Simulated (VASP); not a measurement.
# Cr (Pm-3m) in VASP: notebook

The runs below take Cr through single point, with HSE06, PBE.

Program: VASP 6.6.1. These are calculated values, not measurements. Logs are shortened: lines on timing, memory, paths and dates and some standing lists are left out, and cuts for length are marked.

**1. The crystal as given**

Symmetry: Pm-3m, No. 221, cubic system. Conventional cell: a = 2.339 Å, b = 2.339 Å, c = 2.339 Å, α = 90.00°, β = 90.00°, γ = 90.00°. Cr (site symmetry m-3m) is surrounded by 6 Cr at 2.34 Å.

This isn't the form of Cr at room conditions, which is bcc.

**2. Single point, HSE06**

POSCAR reads:

```
Cr
1.0
    2.3386903703      0.0000000000      0.0000000000
    0.0000000000      2.3386903703      0.0000000000
    0.0000000000      0.0000000000      2.3386903703
Cr
1
Direct
    0.0000000000      0.0000000000      0.0000000000
```

INCAR.step1 reads:

```
SYSTEM = Cr
PREC = Accurate
ENCUT = 520
EDIFF = 1E-5
ISMEAR = -1
SIGMA = 0.1
LREAL = .False.
LASPH = .True.
NELM = 80
ALGO = Normal
ISIF = 2
LWAVE = .True.
NBANDS = 12
GGA = PE
```

INCAR.step2 reads:

```
SYSTEM = Cr
PREC = Accurate
ENCUT = 520
EDIFF = 1E-6
ISMEAR = -1
SIGMA = 0.1
LREAL = .False.
LASPH = .True.
NELM = 80
ALGO = Normal
ISIF = 2
LWAVE = .False.
LCHARG = .True.
GGA = PE
LHFCALC = .True.
HFSCREEN = 0.2079
PRECFOCK = Normal
LELF = .True.
LVHAR = .True.
NBANDS = 12
ISTART = 1
```

KPOINTS reads:

```
Automatic mesh
0
Gamma
  7 7 7
  0 0 0
```

Potentials or basis: VASP PAW PBE potentials, release 64 (Cr_pv).

On the command line:

```
cat potpaw_PBE.64/Cr_pv/POTCAR > POTCAR
cp INCAR.step1 INCAR
mpirun -np 1 vasp_std > vasp.out
cp INCAR.step2 INCAR
mpirun -np 1 vasp_std > vasp.out
```

OUTCAR:

```text
SYSTEM = Cr
   PREC = Accurate
   ENCUT = 520
   EDIFF = 1E-6
   ISMEAR = -1
   LREAL = .False.
   LASPH = .True.
   NELM = 80
   ISIF = 2
   GGA = PE
   LHFCALC = .True.
   HFSCREEN = 0.2079
   PRECFOCK = Normal
   ISTART = 1

 ion  position               nearest neighbor table
   1  0.000  0.000  0.000-

  LATTYP: Found a simple cubic cell.
 ALAT       =     2.3386903703

  Lattice vectors:

 A1 = (   2.3386903703,   0.0000000000,   0.0000000000)
 A2 = (   0.0000000000,   2.3386903703,   0.0000000000)
 A3 = (   0.0000000000,   0.0000000000,   2.3386903703)

Analysis of symmetry for initial positions (statically):
=====================================================================
 Subroutine PRICEL returns:
 Original cell was already a primitive cell.

 Routine SETGRP: Setting up the symmetry group for a
 simple cubic supercell.

 Subroutine GETGRP returns: Found 48 space group operations
 (whereof 48 operations were pure point group operations)
 out of a pool of 48 trial point group operations.

The static configuration has the point symmetry O_h .

Analysis of symmetry for dynamics (positions and initial velocities):
=====================================================================
 Subroutine PRICEL returns:
 Original cell was already a primitive cell.

 Routine SETGRP: Setting up the symmetry group for a
 simple cubic supercell.

 Subroutine GETGRP returns: Found 48 space group operations
 (whereof 48 operations were pure point group operations)
 out of a pool of 48 trial point group operations.

The dynamic configuration has the point symmetry O_h .

 Subroutine INISYM returns: Found 48 space group operations
 (whereof 48 operations are pure point group operations),
 and found     1 'primitive' translations

----------------------------------------------------------------------------------------

                                     Primitive cell

  volume of cell :      12.7914

  direct lattice vectors                    reciprocal lattice vectors
     2.338690370  0.000000000  0.000000000     0.427589737  0.000000000  0.000000000
     0.000000000  2.338690370  0.000000000     0.000000000  0.427589737  0.000000000
     0.000000000  0.000000000  2.338690370     0.000000000  0.000000000  0.427589737

  length of vectors
     2.338690370  2.338690370  2.338690370     0.427589737  0.427589737  0.427589737

  position of ions in fractional coordinates (direct lattice)
     0.000000000  0.000000000  0.000000000

  ion indices of the primitive-cell ions
   primitive index   ion index
                 1           1

----------------------------------------------------------------------------------------

 KPOINTS: Automatic mesh

Automatic generation of k-mesh.
 Grid dimensions read from file:
 generate k-points for:    7    7    7

 Generating k-lattice:

  Cartesian coordinates                     Fractional coordinates (reciprocal lattice)
     0.061084248  0.000000000  0.000000000     0.142857143  0.000000000  0.000000000
     0.000000000  0.061084248  0.000000000     0.000000000  0.142857143  0.000000000
     0.000000000  0.000000000  0.061084248     0.000000000  0.000000000  0.142857143

  Length of vectors
     0.061084248  0.061084248  0.061084248

  Shift w.r.t. Gamma in fractional coordinates (k-lattice)
     0.000000000  0.000000000  0.000000000

 Subroutine IBZKPT returns following result:
 ===========================================

 Found     20 irreducible k-points:

 Following reciprocal coordinates:
            Coordinates               Weight
  0.000000  0.000000  0.000000      1.000000
  0.142857  0.000000  0.000000      6.000000
  0.285714  0.000000  0.000000      6.000000
  0.428571  0.000000  0.000000      6.000000
  0.142857  0.142857  0.000000     12.000000
  0.285714  0.142857  0.000000     24.000000
[... 12 lines left out ...]
  0.428571  0.428571  0.285714     24.000000
  0.428571  0.428571  0.428571      8.000000
   k-points           NKPTS =     20   k-points in BZ     NKDIM =    343   number of bands    NBANDS=     12
   number of dos      NEDOS =    301   number of ions     NIONS =      1
   total plane-waves  NPLWV =   5832
   dimension x,y,z NGX =    18 NGY =   18 NGZ =   18
   dimension x,y,z NGXF=    36 NGYF=   36 NGZF=   36
   ions per type =               1
   NGX,Y,Z   is equivalent  to a cutoff of  12.80, 12.80, 12.80 a.u.
   NGXF,Y,Z  is equivalent  to a cutoff of  25.59, 25.59, 25.59 a.u.
 SYSTEM =  Cr
   PREC   = accura    normal or accurate (medium, high low for compatibility)
   ISTART =      1    job   : 0-new  1-cont  2-samecut
   ICHARG =      0    charge: 1-file 2-atom 10-const
   ISPIN  =      1    spin polarized calculation?
   LNONCOLLINEAR =      F non collinear calculations
   LSORBIT =      F    spin-orbit coupling
   LASPH  =      T    aspherical Exc in radial PAW
   ENCUT  =  520.0 eV  38.22 Ry    6.18 a.u.   4.35  4.35  4.35*2*pi/ulx,y,z
   NELM   =     80;   NELMIN=  2; NELMDL=  0     # of ELM steps
   EDIFF  = 0.1E-05   stopping-criterion for ELM
   LREAL  =      F    real-space projection
   EDIFFG = 0.1E-04   stopping-criterion for IOM
   NSW    =      0    number of steps for IOM
   IBRION =     -1    ionic relax: 0-MD 1-quasi-New 2-CG
   NFREE  =      0    steps in history (QN), initial steepest desc. (CG)
   ISIF   =      2    stress and relaxation
   ISYM   =      3    0-nonsym 1-usesym 2-fastsym
   POTIM  = 0.5000    time-step for ionic-motion
   TEBEG  =    0.0;   TEEND  =   0.0 temperature during run
   PSTRESS=    0.0 pullay stress
   NELECT =      12.0000    total number of electrons
   NUPDOWN=      -1.0000    fix difference up-down
   EMIN   =  10.00;   EMAX   =-10.00  energy-range for DOS
   EFERMI =   0.00;   METHOD = LEGACY
   ISMEAR =    -1;   SIGMA  =   0.10  broadening in eV -4-tet -1-fermi 0-gaus
   EFERMI_NEDOS =   21; number of points for ismear=-14 and -15
   IALGO  =     38    algorithm
   IMIX   =      1    mixing-type and parameters
     AMIX     =   0.40;   BMIX     =  1.00
     AMIX_MAG =   1.60;   BMIX_MAG =  1.00
  volume/ion in A,a.u.               =      12.79        86.32
  Fermi-wavevector in a.u.,A,eV,Ry     =   1.602615  3.028503 34.944858  2.568375
  Thomas-Fermi vector in A             =   2.699408
   LORBIT       =      0    0 simple, 1 ext, 2 COOP (PROOUT), +10 PAW based schemes
   GGA     = PE    functional components
   LHFCALC =     T    Hartree Fock is set to
   PRECFOCK=normal    Normal, Fast or Accurate (Low or Medium for compatibility)
   ENCUT4O =  -1.0   cutoff for four orbital integrals eV
   NKREDX  =     1    reduce k-point grid by
   NKREDY  =     1    reduce k-point grid by
   NKREDZ  =     1    reduce k-point grid by
   AEXX    =    0.2500 exact exchange contribution
   HFSCREEN=    0.2079 screening length (either q_TF or 0.3 A-1)
   HFSCREENC=   0.2079 screening length for correlation (either q_TF or 0.3 A-1)
   ENCUTFOCK=  -1.0 apply spherical cutoff to Coloumb kernel
   IVDW    =     0    specifies the selected vdW correction
   LEPSILON=     F    determine dielectric tensor
   LRPA    =     F    only Hartree local field effects (RPA)
 non-spin polarized calculation
  energy-cutoff  :      520.00
  volume of cell :       12.79
 maximum number of plane-waves:       354
 NGX is ok and might be reduce to    18
  NGX = 14; NGY = 14; NGZ = 14

 number of electron      12.0000003 magnetization

 Free energy of the ion-electron system (eV)
  ---------------------------------------------------
  ext. energy  EPLUGINS =         0.00000000
  ---------------------------------------------------
  free energy    TOTEN  =       -10.54710956 eV

  energy without entropy =      -10.51582752  energy(sigma->0) =      -10.53146854

 E-fermi :   9.7734     XC(G=0): -10.5746

 val. band max:        9.5835369763   @ k =   0.4286   0.2857   0.2857
 cond. band min:       9.8936182957   @ k =   0.4286   0.2857   0.1429
 fundamental gap:      0.3100813195
 Fermi energy:         9.7734254926

 k-point     1 :       0.0000    0.0000    0.0000
  band No.  band energies     occupation
      1     -36.5882      2.00000
      2     -36.5882      2.00000
      3     -36.5882      2.00000
      4       1.0678      2.00000
      5       4.9315      2.00000
      6       4.9315      2.00000
      7      13.4107      0.00000
      8      13.4107      0.00000
      9      13.4108      0.00000
     10      19.4538      0.00000
     11      30.3472      0.00000
     12      30.3472      0.00000

 k-point     2 :       0.1429    0.0000    0.0000
  band No.  band energies     occupation
      1     -36.8130      2.00000
      2     -36.5708      2.00000
      3     -36.5708      2.00000
      4       1.7759      2.00000
      5       5.0857      2.00000
      6       5.4732      2.00000
      7      12.9096      0.00000
      8      12.9097      0.00000
      9      13.4444      0.00000
     10      19.4510      0.00000
     11      26.2350      0.00000
     12      31.3638      0.00000

 k-point     3 :       0.2857    0.0000    0.0000
  band No.  band energies     occupation
      1     -37.3047      2.00000
      2     -36.5313      2.00000
      3     -36.5313      2.00000
      4       3.4873      2.00000
      5       5.4459      2.00000
      6       6.8841      2.00000
      7      11.8932      0.00000
      8      11.8932      0.00000
      9      13.5202      0.00000
     10      19.4200      0.00000
     11      21.2303      0.00000
     12      33.1312      0.00000

 k-point     4 :       0.4286    0.0000    0.0000
  band No.  band energies     occupation
      1     -37.6866      2.00000
      2     -36.4991      2.00000
      3     -36.4991      2.00000
      4       5.1137      2.00000
      5       5.7500      2.00000
      6       8.2493      2.00000
      7      11.1572      0.00000
      8      11.1572      0.00000
      9      13.5810      0.00000
     10      17.8426      0.00000
     11      19.5168      0.00000
     12      31.8706      0.00000

 k-point     5 :       0.1429    0.1429    0.0000
  band No.  band energies     occupation
      1     -36.8090      2.00000
      2     -36.7754      2.00000
      3     -36.5534      2.00000
      4       2.4543      2.00000
      5       5.4300      2.00000
      6       5.8331      2.00000
      7      12.3608      0.00000
      8      12.8737      0.00000
      9      13.0420      0.00000
     10      19.4503      0.00000
     11      26.5827      0.00000
     12      27.3628      0.00000
[... 168 lines left out ...]
      1     -37.1698      2.00000
      2     -37.1050      2.00000
      3     -37.1050      2.00000
      4       5.9505      2.00000
      5       8.4063      2.00000
      6       8.4063      2.00000
      7      10.1464      0.04685
      8      10.1465      0.04684
      9      13.9342      0.00000
     10      19.4550      0.00000
     11      25.3625      0.00000
     12      25.3625      0.00000

 k-point    18 :       0.4286    0.2857    0.2857
  band No.  band energies     occupation
      1     -37.4743      2.00000
      2     -37.0976      2.00000
      3     -37.0586      2.00000
      4       6.0829      2.00000
      5       8.1092      2.00000
      6       8.5525      1.99999
      7       9.5835      1.73953
      8      11.2383      0.00000
      9      16.6517      0.00000
     10      19.4405      0.00000
     11      20.9066      0.00000
     12      26.3283      0.00000

 k-point    19 :       0.4286    0.4286    0.2857
  band No.  band energies     occupation
      1     -37.4213      2.00000
      2     -37.4127      2.00000
      3     -37.0315      2.00000
      4       5.7584      2.00000
      5       7.8258      2.00000
      6       7.9676      2.00000
      7      10.3160      0.00877
      8      12.6337      0.00000
      9      18.9669      0.00000
     10      19.5075      0.00000
     11      21.8649      0.00000
     12      23.5483      0.00000

 k-point    20 :       0.4286    0.4286    0.4286
  band No.  band energies     occupation
      1     -37.3692      2.00000
      2     -37.3582      2.00000
      3     -37.3582      2.00000
      4       6.3161      2.00000
      5       6.7454      2.00000
      6       6.7454      2.00000
      7      12.7528      0.00000
      8      12.7529      0.00000
      9      19.4317      0.00000
     10      21.2334      0.00000
     11      22.8790      0.00000
     12      24.8158      0.00000

------------------------ aborting loop because EDIFF is reached ----------------------------------------

  FORCE on cell =-STRESS in cart. coord.  units (eV):
  Direction    XX          YY          ZZ          XY          YZ          ZX
  --------------------------------------------------------------------------------------
  -------------------------------------------------------------------------------------
  Total        0.0819046      0.0819046      0.0819046      0.0000000      0.0000000     -0.0000000
  in kB       10.2588989     10.2588989     10.2588989      0.0000000      0.0000000     -0.0000000
  external PRESSURE =      10.2588989 kB  Pullay stress =       0.0000000 kB

 VOLUME and BASIS-vectors are now :
 -----------------------------------------------------------------------------
  energy-cutoff  :      520.00
  volume of cell :       12.79
      direct lattice vectors                 reciprocal lattice vectors
     2.338690370  0.000000000  0.000000000     0.427589737  0.000000000  0.000000000
     0.000000000  2.338690370  0.000000000     0.000000000  0.427589737  0.000000000
     0.000000000  0.000000000  2.338690370     0.000000000  0.000000000  0.427589737

 POSITION                                       TOTAL-FORCE (eV/Angst)
 -----------------------------------------------------------------------------------
      0.00000      0.00000      0.00000         0.000000      0.000000      0.000000
 -----------------------------------------------------------------------------------
    total drift:                                0.000000      0.000000      0.000000

  FREE ENERGIE OF THE ION-ELECTRON SYSTEM (eV)
  ---------------------------------------------------
  free  energy   TOTEN  =       -10.5471095555 eV

  energy  without entropy=      -10.5158275155  energy(sigma->0) =      -10.53146854
```

Wall time 33 min (1 thread of Intel Xeon Platinum 8375C at 2.90GHz (Ice Lake), shared host); peak memory 0.22 GiB.

Results:

| Item | Value |
| --- | --- |
| Free energy | -10.5471 eV |
| Pressure | 1.0 GPa |
| Band gap on the k mesh | none (metal or under the smearing width) |

Caveat: the k mesh is coarse (spacing up to 0.38 Å⁻¹), so the values aren't converged, least of all with exact exchange; the PAW data sets were made with another functional, which shifts forces and pressure a little; the run has no spin polarisation. Spin polarisation is off, so any magnetic state and its effect on volume and gap are missing.

**3. Single point, PBE**

INCAR reads:

```
ALGO = Normal
EDIFF = 1E-6
ENCUT = 520
GGA = PE
ISIF = 2
ISMEAR = -1
LASPH = True
LCHARG = False
LREAL = False
LWAVE = False
NBANDS = 12
NELM = 80
PREC = Accurate
SIGMA = 0.1
```

KPOINTS reads:

```
k-points
0
Gamma
  7 7 7
```

POSCAR is that of step 2.

Potentials or basis: VASP PAW PBE potentials, release 64 (Cr_pv).

On the command line:

```
cat potpaw_PBE.64/Cr_pv/POTCAR > POTCAR
mpirun -np 1 vasp_std > vasp.out
```

Wall time 5.6 s (1 thread of Intel Xeon Platinum 8375C at 2.90GHz (Ice Lake), shared host); peak memory 0.11 GiB.

Results (log left out):

| Property | Result |
| --- | --- |
| Free energy | -8.4813 eV |
| Pressure | -0.3 GPa |
| Band gap on the k mesh | none (metal or under the smearing width) |

Levels at points of the mesh, in eV from the Fermi level:
```csv
k point,band 4,band 5,band 6,band 7,band 8,band 9
"(0.00, 0.00, 0.00)",-7.34,-3.15,-3.15,2.50,2.50,2.50
```

Caveat: the k mesh is coarse (spacing up to 0.38 Å⁻¹), so the values aren't converged; the run has no spin polarisation. Spin polarisation is off, so any magnetic state and its effect on volume and gap are missing.
